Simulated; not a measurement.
The calculation used an electronic-structure code, DFT PBE, scalar-relativistic, plane waves, PAW. All cells share a 420 eV cutoff and Γ-centred k meshes spaced at most about 0.3 Å⁻¹ (about 0.25 or finer for metals, 2π included). No spin polarisation.

These are static total energies at zero pressure.

Two forms of Lu3HfBe4 were relaxed alike.

A.

```
Lu Hf Be
1.0
     4.40981    0.00000    0.00000
     0.00000    5.34202    0.00000
     0.00000    0.00000    6.60544
Lu Hf Be
3 1 4
Direct
  0.50000 0.50000 0.24663
  0.00000 0.00000 0.50000
  0.50000 0.50000 0.75337
  0.00000 0.00000 0.00000
  0.00000 0.50000 0.50000
  0.50000 0.00000 0.82293
  0.00000 0.50000 0.00000
  0.50000 0.00000 0.17707
```

B.

```
Lu Hf Be
1.0
     3.23068    1.86523    4.02622
    -3.23068    1.86523    4.02622
     0.00000   -3.73047    4.02622
Lu Hf Be
3 1 4
Direct
  0.83465 0.32804 0.83465
  0.83465 0.83465 0.32804
  0.32804 0.83465 0.83465
  0.23845 0.23845 0.23845
  0.55858 0.23095 0.55858
  0.55858 0.55858 0.23095
  0.23095 0.55858 0.55858
  0.82503 0.82503 0.82503
```

**Question.** Which would you expect to be lower, and how large is the difference?

**Answer.** B is lower, by 104 meV/atom. A has space group Pmmm (No. 47), 19.5 Å³/atom and no gap on its mesh; B has space group R3m (No. 160), 18.2 Å³/atom and no gap. Counting all near atoms (those within 1.25 times the shortest distance at each site; a plus sign parts nearer from farther groups; a slash parts the counts of unlike sites), A has Lu 2+6/6+2, Hf 6, Be 5/6+2 and B has Lu 5+4, Hf 3+9, Be 2+1/9. The denser one is the lower, and pressure would at first widen the difference. Even the lower one lies +0.29 eV/atom against the reference forms of the elements (uncorrected), so neither is stable at this level. Both come from invented guesses. The lowest form computed isn't among them: it has space group Im-3m (No. 229), 17.3 Å³/atom and lies 231 meV/atom below the best shown.

These runs have no spin–orbit coupling, which can matter for Hf. Cells relaxed within their symmetry can be saddle points. Some types were kept out of the candidates beforehand, so the set may lack a known form.
